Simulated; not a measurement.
## Cs2AgBiBr6 (Fm-3m): the gap under strain at three levels

Wanted: gap changes of Cs2AgBiBr6 (Fm-3m) under several strains (per length; ions relaxed at each).

Main program and level: unnamed code; a semilocal functional, HSE06 and G0W0, plane waves, PAW.

In doubt: one-shot GW on d or f shells is unsure (step 4), so the values of those runs are not to be relied on.

### 1. Starting point

It takes space group Fm-3m (No. 225, cubic). The conventional cell has a = 11.488 Å, b = 11.488 Å, c = 11.488 Å, α = 90.00°, β = 90.00°, γ = 90.00°. Nearest to Cs lie 12 Br at 4.06 Å. Nearest to Ag lie 6 Br at 2.86 Å. Nearest to Bi lie 6 Br at 2.88 Å. Nearest to Br lie 1 Ag at 2.86 Å and 1 Bi at 2.88 Å and 4 Cs at 4.06 Å. Farther neighbours and most contacts between anions are not listed.

The start is the Materials Project's (PBE, PBE+U or r2SCAN) relaxed structure. Spin-orbit coupling is left out unless a step names it.

### 2. Unstrained: relaxing the ions

A relaxation at this level of theory: leftover forces would pass straight into the levels.

This step: DFT, PBE, plane waves, PAW; PAW set soft_1.

input.yaml reads:

```yaml
crystal:
  lattice:
    - [0.0, 5.744148, 5.744148]
    - [5.744148, 0.0, 5.744148]
    - [5.744148, 5.744148, 0.0]
  atoms:
    - { symbol: Cs, position: [0.75, 0.75, 0.75] }
    - { symbol: Cs, position: [0.25, 0.25, 0.25] }
    - { symbol: Ag, position: [0.5, 0.5, 0.5] }
    - { symbol: Bi, position: [0.0, 0.0, 0.0] }
    - { symbol: Br, position: [0.749194, 0.250806, 0.250806] }
    - { symbol: Br, position: [0.250806, 0.250806, 0.749194] }
    - { symbol: Br, position: [0.250806, 0.749194, 0.749194] }
    - { symbol: Br, position: [0.250806, 0.749194, 0.250806] }
    - { symbol: Br, position: [0.749194, 0.250806, 0.749194] }
    - { symbol: Br, position: [0.749194, 0.749194, 0.250806] }
kpoints:
  mp_grid: { grid: [4, 4, 4] }
hamiltonian:
  xc: pbe
  pseudopotentials: { kind: paw, paw: { folder: soft_1 } }
scf:
  occupations: { method: fermi_dirac, width: 0.02 }
relax:
  f_tol: 0.01
output:
  write_density: true
  write_potential: true
  elf: true
  volumetric_format: npy
```

Run with:

```bash
> dft run input.yaml --threads 3 --pin off --max-ram 92160MiB --backend cuda --events-out ev --progress --plain --runs-dir out --devices 1 --max-vram 13GiB
```

Numbers of over 12 decimals in the logs are rounded to 6 here.

Output:

```text
GPUs: using 1 of 1 available (devices: 1).
Engine: dft, x86_64-unknown-linux-gnu
Pseudopotentials: kind: paw
Pseudopotential: Cs, paw, valence charge 9, recommended cutoff 420 eV (normal), soft_1/Cs.paw
Pseudopotential: Ag, paw, valence charge 19, recommended cutoff 420 eV (normal), soft_1/Ag.paw
Pseudopotential: Bi, paw, valence charge 15, recommended cutoff 420 eV (normal), soft_1/Bi.paw
Pseudopotential: Br, paw, valence charge 7, recommended cutoff 420 eV (normal), soft_1/Br.paw
Functional definition: PBE
  parameter kappa = 0.804
  parameter beta = 0.066725
  exchange = pbe_x(kappa = kappa, mu = beta*pi^2/3)
  correlation = pbe_c(beta = beta)
device memory: the entry about to start is reckoned to put 4.7 GiB on a device that reports 25.6 GiB free (of which the cap on the GPU budget leaves the run 13.0 GiB)
GPU FFT provider: cuFFT
GPU libraries: cuBLAS 13.8.2, cuFFT 12.4.0, cuSOLVER 12.3.4
Crystal: 10 atoms, lattice volume = 379.059 Å³
Basis set: ecut = 420 eV, 7391 PW (Γ), exchange–correlation on 120×120×120 points (8 copies of the dense FFT grid, shifted against one another)
Bands: 57, of which v1, the nominal top of the filled ones, is band 47 counted from 1 (46 counted from 0)
Symmetry: 48 space group operations
Space group: Fm-3m (ITA 225), of the structure as read, at distance tolerance 7.2e-5 Å
k-points: 8 of 64
Non-local potential: Cs, projectors of the file, l = 0: 3, l = 1: 2, l = 2: 2, l = 3: 2
Non-local potential: Ag, projectors of the file, l = 0: 3, l = 1: 2, l = 2: 2, l = 3: 1
Non-local potential: Bi, projectors of the file, l = 0: 2, l = 1: 2, l = 2: 2, l = 3: 1
Non-local potential: Br, projectors of the file, l = 0: 2, l = 1: 2, l = 2: 2
PAW form: soft (Blöchl's): semilocal exchange-correlation on the pseudo side does not see the compensation charge
PAW one-centre angular grid: Cs, 194 points (default); XC on 64 Gauss nodes
PAW one-centre angular grid: Ag, 590 points (default); XC on 64 Gauss nodes
PAW one-centre angular grid: Bi, 590 points (default); XC on 64 Gauss nodes
PAW one-centre angular grid: Br, 110 points (default); XC on 64 Gauss nodes
Initial density: superposition of atomic densities (chi_scale 0.1, normalization cell, long waves kept (reshape's long-wave potential 0.00 eV rms))
Initial wavefunctions: pseudopotential atomic-orbital guess
GPU buffer pool allocated for 216000 grid points (all kernels)
GPU transforms: local potential and band sums: pruned to the plane-wave sphere, on 54×60×60
Functional: x = pbe(κ = 0.804, μ = 0.219515), c = pbe(β = 0.066725)
SCF iter   1: F=—  HF=-48044.704255 eV  |F-HF|=—  |Δ(HF+E_count)|=         —  Δρ=2.81e-2  dr2=6.03e0  ethr=3.10e-3  ⟨swp⟩=9.8  Hψ=2067  notcnv=0  defer=2
[...]
SCF 2 converged in 4 iterations: F = -48042.284692 eV  dr2 = 8.64e-8
relax step   2: F+E_penalty+E_count = -48042.28469228 eV  Δ(F+E_penalty+E_count) = -5.722e-4 eV  max|allowed force component| = 4.636e-4 eV/Å  Δτ_max = 0.0051 Å  (4 SCF iters, accepted)
device memory: the entry about to start is reckoned to put 5.7 GiB (of the 5.7 GiB reckoned in all, the device holds 0.1 GiB already) on a device that reports 20.3 GiB free (of which the cap on the GPU budget leaves the run 12.9 GiB)
NSCF: frozen V_eff on 8 k-points
[...]
SCF converged after 4 iterations
Free energy (F): -48042.284692 eV
Harris-Foulkes:  -48042.284692 eV  (|F-HF|=2.49e-8)
Internal energy: -48042.284692 eV  (E = F + TS)
E sigma→0 (E₀):  -48042.284692 eV
Fermi energy:    4.239946 eV
--- Per-component energies (eV) ---
  E_band       = -853.064013
  E_kinetic    = 1794.286701
  E_local      = -8059.511721  (includes V_loc(G=0)·N_el)
  E_nonlocal   = 797.096667
  E_hartree    = 3356.440128
  E_xc         = -1850.463817
  E_vxc        = -1259.232595  (∫ρ·V_xc dr)
  E_paw        = -38620.749486  (= ΣΔE_a)
  E_vpaw       = -838.585191  (= ΣTr[D̂ρ^β])
  E_aug_tail   = 0.000597  (compensation charges beyond the density's cutoff)
  E_ewald      = -5459.383762
  E_smearing   = -0.000000  (= −TS)
  E_closure    = -0.000000  (closes the sum)
  Σ components = -48042.284692   (vs F -48042.284692, Δ=0.00e0)
--- Forces (eV/Å), atoms counted from 1 ---
  atom   1  Cs     0.00000000    -0.00000000     0.00000000
  atom   2  Cs    -0.00000000    -0.00000000     0.00000000
  atom   3  Ag     0.00000000    -0.00000000    -0.00000000
  atom   4  Bi    -0.00000000     0.00000000    -0.00000000
  atom   5  Br    -0.00046362    -0.00000000    -0.00000000
  atom   6  Br    -0.00000000    -0.00000000    -0.00046362
  atom   7  Br     0.00046362     0.00000000     0.00000000
  atom   8  Br     0.00000000    -0.00046362    -0.00000000
  atom   9  Br    -0.00000000     0.00046362     0.00000000
  atom  10  Br     0.00000000     0.00000000     0.00046362
  max |Σ_I F_I| component: 2.84e-17 eV/Å
--- Band table (eV; the first three rows and the last of 8) ---
  k-point 0: bands = [... 43 lower, 2.5996, 2.5996, 3.0224, 3.0224, 5.9190, 5.9190, 5.9190, 7.2877, ... 6 higher]
  k-point 1: bands = [... 43 lower, 2.3297, 2.5123, 2.6919, 2.6919, 5.3952, 6.5197, 6.5197, 7.8478, ... 6 higher]
  k-point 2: bands = [... 43 lower, 2.3265, 2.3279, 2.5327, 2.5327, 4.9090, 7.1158, 7.1158, 8.6294, ... 6 higher]
  k-point 7: bands = [... 43 lower, 2.3760, 2.3760, 2.4997, 3.4902, 6.1625, 6.5142, 6.5142, 8.6811, ... 6 higher]
--- Relaxed structure (2 steps of the walk, 2 accepted, 0 SCFs on fresh bases) ---
  F+E_penalty+E_count = -48042.28469228 eV   max|allowed force component| = 4.636e-4 eV/Å
  atoms:
    - { symbol: Cs, position: [0.75, 0.75, 0.75] }
    - { symbol: Cs, position: [0.250000, 0.250000, 0.250000] }
    - { symbol: Ag, position: [0.500000, 0.500000, 0.500000] }
    - { symbol: Bi, position: [0, 0, 0] }
    - { symbol: Br, position: [0.748751, 0.251249, 0.251249] }
    - { symbol: Br, position: [0.251249, 0.251249, 0.748751] }
    - { symbol: Br, position: [0.251249, 0.748751, 0.748751] }
    - { symbol: Br, position: [0.251249, 0.748751, 0.251249] }
    - { symbol: Br, position: [0.748751, 0.251249, 0.748751] }
    - { symbol: Br, position: [0.748751, 0.748751, 0.251249] }
```

Run time: 9.4 s. Hardware: 1 × NVIDIA H100 80GB HBM3 (shared by 6 runs) with 3 threads of AMD EPYC 7R13 (Zen 3), shared host; peak memory 1.2 GiB.

Relaxation path:

```tsv
step	energy less that of the first step (eV)	largest force component (eV/Å)
1	0.0000	0.0380
2	-0.0006	0.0005
```

The run keeps the 48 symmetry operations that it works with, so distortions that break them were not tested.

### 3. Unstrained: PBE

input.yaml reads:

```yaml
crystal:
  lattice:
    - [0.0, 5.744148, 5.744148]
    - [5.744148, 0.0, 5.744148]
    - [5.744148, 5.744148, 0.0]
  atoms:
    - { symbol: Cs, position: [0.75, 0.75, 0.75] }
    - { symbol: Cs, position: [0.25, 0.25, 0.25] }
    - { symbol: Ag, position: [0.5, 0.5, 0.5] }
    - { symbol: Bi, position: [0.0, 0.0, 0.0] }
    - { symbol: Br, position: [0.7487506377, 0.2512493623, 0.2512493623] }
    - { symbol: Br, position: [0.2512493623, 0.2512493623, 0.7487506377] }
    - { symbol: Br, position: [0.2512493623, 0.7487506377, 0.7487506377] }
    - { symbol: Br, position: [0.2512493623, 0.7487506377, 0.2512493623] }
    - { symbol: Br, position: [0.7487506377, 0.2512493623, 0.7487506377] }
    - { symbol: Br, position: [0.7487506377, 0.7487506377, 0.2512493623] }
kpoints:
  mp_grid: { grid: [4, 4, 4] }
  band_path:
    path:
      - [0.0, 0.0, 0.0]
      - [0.5, 0.0, 0.5]
      - [0.625, 0.25, 0.625]
      - [0.375, 0.375, 0.75]
      - [0.5, 0.5, 0.5]
      - [0.5, 0.25, 0.75]
      - [0.5, 0.4, 0.6]
    npoints: 1
hamiltonian:
  xc: pbe
  pseudopotentials: { kind: paw, paw: { folder: soft_1 } }
scf:
  occupations: { method: fermi_dirac, width: 0.02 }
  n_extra_bands: 7
output:
  eigenvalues: true
  forces: true
  stress: true
  write_density: true
  write_potential: true
  elf: true
  volumetric_format: npy
```

Output:

```text
[...]
GPUs: using 1 of 1 available (devices: 1).
[...]
GPU FFT provider: cuFFT
GPU libraries: cuBLAS 13.8.2, cuFFT 12.4.0, cuSOLVER 12.3.4
Crystal: 10 atoms, lattice volume = 379.059 Å³
Basis set: ecut = 420 eV, 7391 PW (Γ), exchange–correlation on 120×120×120 points (8 copies of the dense FFT grid, shifted against one another)
Bands: 54, of which v1, the nominal top of the filled ones, is band 47 counted from 1 (46 counted from 0)
Symmetry: 48 space group operations
[...]
k-points: 8 of 64
[...]
GPU buffer pool allocated for 216000 grid points (all kernels)
[...]
SCF iter   1: F=—  HF=-48044.701607 eV  |F-HF|=—  |Δ(HF+E_count)|=         —  Δρ=2.81e-2  dr2=6.01e0  ethr=3.10e-3  ⟨swp⟩=10.2  Hψ=1861  notcnv=0
[...]
SCF iter   9: F=-48042.284692 eV  HF=-48042.284692 eV  |F-HF|=6.20e-9  |Δ(HF+E_count)|=   8.76e-7  Δρ=2.40e-6  dr2=2.93e-8  ethr=1.06e-10  ⟨swp⟩=20.1  Hψ=3828  notcnv=0
SCF 1 converged in 9 iterations: F = -48042.284692 eV  dr2 = 2.93e-8
[...]
NSCF: frozen V_eff on 7 k-points
SCF converged after 9 iterations
Free energy (F): -48042.284692 eV
[...]
Internal energy: -48042.284692 eV  (E = F + TS)
E sigma→0 (E₀):  -48042.284692 eV
Fermi energy:    4.239751 eV
[...]
--- Forces (eV/Å), atoms counted from 1 ---
  atom   1  Cs    -0.00000000     0.00000000     0.00000000
  atom   2  Cs    -0.00000000     0.00000000    -0.00000000
  atom   3  Ag     0.00000000    -0.00000000     0.00000000
  atom   4  Bi     0.00000000    -0.00000000    -0.00000000
  atom   5  Br    -0.00047428     0.00000000    -0.00000000
  atom   6  Br     0.00000000    -0.00000000    -0.00047428
  atom   7  Br     0.00047428     0.00000000     0.00000000
  atom   8  Br     0.00000000    -0.00047428    -0.00000000
  atom   9  Br    -0.00000000     0.00047428    -0.00000000
  atom  10  Br    -0.00000000     0.00000000     0.00047428
  max |Σ_I F_I| component: 1.97e-17 eV/Å
--- Stress (GPa, compression-positive) ---
       -0.052403      -0.000000       0.000000
       -0.000000      -0.052403      -0.000000
        0.000000       0.000000      -0.052403
  P = ⅓ Tr σ = -0.0524 GPa (-0.524 kbar)
--- Band table (eV; the first three rows and the last of 8) ---
  k-point 0: bands = [... 43 lower, 2.5995, 2.5995, 3.0222, 3.0222, 5.9188, 5.9188, 5.9188, 7.2876, ... 3 higher]
  k-point 1: bands = [... 43 lower, 2.3296, 2.5122, 2.6918, 2.6918, 5.3950, 6.5195, 6.5195, 7.8478, ... 3 higher]
  k-point 2: bands = [... 43 lower, 2.3264, 2.3277, 2.5326, 2.5326, 4.9088, 7.1156, 7.1156, 8.6293, ... 3 higher]
  k-point 7: bands = [... 43 lower, 2.3759, 2.3759, 2.4996, 3.4900, 6.1623, 6.5140, 6.5140, 8.6809, ... 3 higher]
```

Elapsed: 9.7 s, on 1 × NVIDIA H100 80GB HBM3 (shared by 6 runs) with 3 threads; peak memory 1.2 GiB; 14 s of CPU time.

This step gave:

```yaml
pressure: -0.05240 GPa
gap: 1.333 eV
valence_top_at: X
conduction_bottom_at: L
least_direct_gap: 2.286 eV
```

The gap is indirect, with the least direct gap 0.95 eV higher.

### 4. Unstrained: G0W0

Now the one-shot GW correction: screening in the RPA, then the self-energy of the levels asked for. This step takes PAW set soft_1 files.

This step: G0W0 on PBE, plane waves, PAW; PAW set soft_1.

input.yaml, the sections that differ from step 3:

```yaml
kpoints:
  mp_grid: { grid: [2, 2, 2] }
scf:
  occupations: { method: fixed }
gw:
  n_empty_bands: 993
  ecut_chi: 110.0
  qp_bands: [v3, c3]
  qp_kpoints: band_edges
  screening: { model: contour_deformation }
# crystal, hamiltonian: as in step 3
# output: removed
```

Output:

```text
GPUs: using 1 of 1 available (devices: 1).
[...]
GPU FFT provider: cuFFT
GPU libraries: cuBLAS 13.8.2, cuFFT 12.4.0, cuSOLVER 12.3.4
Crystal: 10 atoms, lattice volume = 379.059 Å³
Basis set: ecut = 420 eV, 7391 PW (Γ)
Bands: 57, of which v1, the nominal top of the filled ones, is band 47 counted from 1 (46 counted from 0)
Symmetry: 48 space group operations
[...]
k-points: 3 of 8
[...]
GPU buffer pool allocated for 216000 grid points (all kernels)
[...]
SCF iter   1: F=—  HF=-48044.529480 eV  |F-HF|=—  |Δ(HF+E_count)|=         —  Δρ=2.81e-2  dr2=6.00e0  ethr=3.10e-3  ⟨swp⟩=5.0  Hψ=571  notcnv=0  defer=17
[...]
SCF iter   9: F=-48042.113482 eV  HF=-48042.113482 eV  |F-HF|=6.13e-9  |Δ(HF+E_count)|=   6.08e-7  Δρ=2.11e-6  dr2=2.28e-8  ethr=1.06e-10  ⟨swp⟩=17.7  Hψ=883  notcnv=0
SCF 1 converged in 9 iterations: F = -48042.113482 eV  dr2 = 2.28e-8
[...]
G₀W₀ screening: q 1/3
[... further progress lines ...]
[...]
SCF converged after 9 iterations
Free energy (F): -48042.113482 eV
[...]
Internal energy: -48042.113482 eV  (E = F + TS)
E sigma→0 (E₀):  -48042.113482 eV
Fermi energy:    3.591121 eV
[...]
--- Band table (eV) ---
  k-point 0: bands = [... 43 lower, 2.6168, 2.6168, 3.0430, 3.0430, 5.9037, 5.9037, 5.9037, 7.2934, ... 6 higher]
  k-point 1: bands = [... 43 lower, 2.3385, 2.3431, 2.5489, 2.5489, 4.8940, 7.1034, 7.1034, 8.6347, ... 6 higher]
  k-point 2: bands = [... 43 lower, 2.2816, 2.6028, 3.0382, 3.5911, 6.3281, 6.3281, 6.6414, 7.8545, ... 6 higher]
--- G₀W₀: contour deformation, 7 samples at zero and on the imaginary axis and 1 off it, 8 q-points, 993 empty bands' worth ---
  eigenvalues of the whole cell's RPA ε∞ on this k-mesh (on a slab, of 1 + 4πα/V) = 5.5682, 5.5682, 5.5682; static W/v taken at q = 0 is 0.179593
  bands read: the sum over 1040 bands ends inside a degenerate multiplet in 1 slot, whose members it reads at an even weight; the widest, k=0: bands 1039 to 1041 (counted from 1) at 2/3 each
  gw.qp_kpoints: band_edges: 3 of 3 stored k-points solved, in 1 pass; an edge of the gap read off the rows below is read off those points alone
    ik  band        ε_KS         Σx   Σc(E_QP)       V_xc       Z   E_QP_lin       E_QP  E_QP is
     0    45      2.6168   -19.7615     2.8014   -15.9032  0.7345     1.5233     1.5598  root
     0    46      3.0430   -26.1949     3.2304   -22.2143  0.7322     2.2769     2.2928  root
     0    47      3.0430   -26.1949     3.2304   -22.2143  0.7322     2.2769     2.2928  root
     0    48      5.9037    -9.5026    -3.4226   -13.2743  0.7689     6.2554     6.2528  root
     0    49      5.9037    -9.5026    -3.4226   -13.2743  0.7689     6.2554     6.2528  root
     0    50      5.9037    -9.5026    -3.4226   -13.2743  0.7689     6.2554     6.2528  root
     1    45      2.3431   -19.4148     2.8743   -15.4606  0.7307     1.2220     1.2632  root
     1    46      2.5489   -22.4687     3.1076   -18.4327  0.7277     1.5937     1.6204  root
[...]
2    47      3.5911   -24.2663     2.4388   -21.1667  0.7457     2.9200     2.9304  root
     2    48      6.3281   -10.3527    -3.5065   -14.2478  0.7588     6.7206     6.7167  root
     2    49      6.3281   -10.3527    -3.5065   -14.2478  0.7588     6.7206     6.7167  root
     2    50      6.6414   -10.8392    -3.5988   -14.8576  0.7502     7.0664     7.0610  root
```

It took 17 s on 1 × NVIDIA H100 80GB HBM3 (shared by 6 runs) with 3 threads; peak memory 2.1 GiB; 25 s of CPU time.

Numbers from this step:

| Item | Value |
| --- | --- |
| bands summed | 1040 |
| RPA ε∞ on this mesh (eigenvalues) | 5.568, 5.568, 5.568 |
| plane waves in the screening matrix | 965 |
| q-points in the mesh | 8 |
| G0W0 gap on the mesh | 2.292 eV |
| k of the valence top | 0, -0.5, -0.5 |
| k of the conduction bottom | 0, 0, -0.5 |
| starting gap on the mesh | 1.303 eV |
| Z at the valence top | 0.7457 |
| Z at the conduction bottom | 0.7748 |
| least direct G0W0 gap on the computed points | 3.602 eV |

The gap on the mesh goes from 1.30 eV to 2.29 eV, a correction of +0.99 eV. Between the two edge states, bare exchange in place of the xc potential would open the gap by 6.87 eV, and correlation takes back 5.89 eV. The start differs from the 1.33 eV found before because the density comes from another mesh.

### 5. Unstrained: HSE06

HSE06 mixes in a quarter of exact exchange at short range. Exchange couples all pairs of k points, which makes a full band path dear, so levels are read on the mesh and at chosen points.

This step: DFT, HSE06, plane waves, PAW; PAW set soft_1.

Changes to input.yaml since step 4:

```diff
@@ -18,4 +18,14 @@
   mp_grid: { grid: [2, 2, 2] }
+  band_path:
+    path:
+      - [0.0, 0.0, 0.0]
+      - [0.5, 0.0, 0.5]
+      - [0.625, 0.25, 0.625]
+      - [0.375, 0.375, 0.75]
+      - [0.5, 0.5, 0.5]
+      - [0.5, 0.25, 0.75]
+      - [0.5, 0.4, 0.6]
+    npoints: 1
 hamiltonian:
-  xc: pbe
+  xc: hse06
   pseudopotentials: { kind: paw, paw: { folder: soft_1 } }
@@ -23,7 +33,4 @@
   occupations: { method: fixed }
-gw:
-  n_empty_bands: 993
-  ecut_chi: 110.0
-  qp_bands: [v3, c3]
-  qp_kpoints: band_edges
-  screening: { model: contour_deformation }
+  n_extra_bands: 7
+output:
+  eigenvalues: true
```

Output:

```text
[...]
GPUs: using 1 of 1 available (devices: 1).
[...]
davidson cushion auto → on  (no smearing: the cushion is to keep the highest requested band from converging to the state above it; pin scf.eigensolver.cushion to override)
[...]
GPU FFT provider: cuFFT
GPU libraries: cuBLAS 13.8.2, cuFFT 12.4.0, cuSOLVER 12.3.4
Crystal: 10 atoms, lattice volume = 379.059 Å³
Basis set: ecut = 420 eV, 7391 PW (Γ)
Bands: 54, of which v1, the nominal top of the filled ones, is band 47 counted from 1 (46 counted from 0)
Symmetry: 48 space group operations
[...]
k-points: 3 of 8
[...]
GPU buffer pool allocated for 216000 grid points (all kernels)
[...]
SCF iter   1: F=—  HF=-48044.344693 eV  |F-HF|=—  |Δ(HF+E_count)|=         —  Δρ=2.80e-2  dr2=5.87e0  ethr=1.00e-1  ⟨swp⟩=6.0  Hψ=452  notcnv=0
[...]
SCF 3 converged in 4 iterations: F = -48070.511483 eV  dr2 = 7.12e-9
hybrid outer 2: dexx = +1.396e-6 eV, tail = 6.32e-8 eV, Δε = 4.47e-3 eV (about 1.24e-4 eV left of the loop's levels)
[...]
hybrid SCF converged: 2 outer / 10 inner (+7 warm-up), last move |dexx| = 1.40e-6 eV, tail = 6.32e-8 eV
Stability not checked: this state was not tested for a lower state beside it, because the functional holds exact exchange (a hybrid, or Hartree-Fock), whose exchange loop this test does not read (fock_operator; see scf.lower_state_search)
Free energy (F): -48070.511484 eV
Frozen-core exchange: fock
[...]
Internal energy: -48070.511484 eV  (E = F + TS)
E sigma→0 (E₀):  -48070.511484 eV
Fermi energy:    2.928146 eV
[...]
--- Band table (eV) ---
  k-point 0: bands = [... 43 lower, 1.7701, 1.7701, 2.1952, 2.1952, 6.1070, 6.1070, 6.1070, 7.6206, ... 3 higher]
  k-point 1: bands = [... 43 lower, 1.4999, 1.6769, 1.6769, 1.7204, 5.1405, 7.3274, 7.3274, 8.9770, ... 3 higher]
  k-point 2: bands = [... 43 lower, 1.3282, 1.7571, 2.1895, 2.9281, 6.5471, 6.5471, 6.8781, 8.4863, ... 3 higher]
```

The job ended after 26 s (1 × NVIDIA H100 80GB HBM3 (shared by 6 runs) with 3 threads; peak memory 1.3 GiB; 43 s of CPU time).

Numbers from this step:

- gap: 2.212 eV
- valence top at: X
- conduction bottom at: L
- least direct gap: 3.202 eV
- exact-exchange fraction: 0.25

The gap stands +0.88 eV against PBE.

[end of part 1 of 4]

[Paths, hosts, dates, memory and timing lines, banners, echoed tables and standing remarks are left out of the program output.]

[Logs are printed without paths, hosts, clocks, repeated set-up lines and the standing remarks that a program may print on its own settings, such as how far it seeks lower states.]

[Runs of the session that timed out or met a known fault of the program may be left out.]

[Cells called generated may have been cut or substituted from an entry of the Crystallography Open Database or the Materials Project.]

[Hosts, paths, dates, database ids (printed as entryN), source tags and the programs' standing remarks are cut or masked in the printed files.]
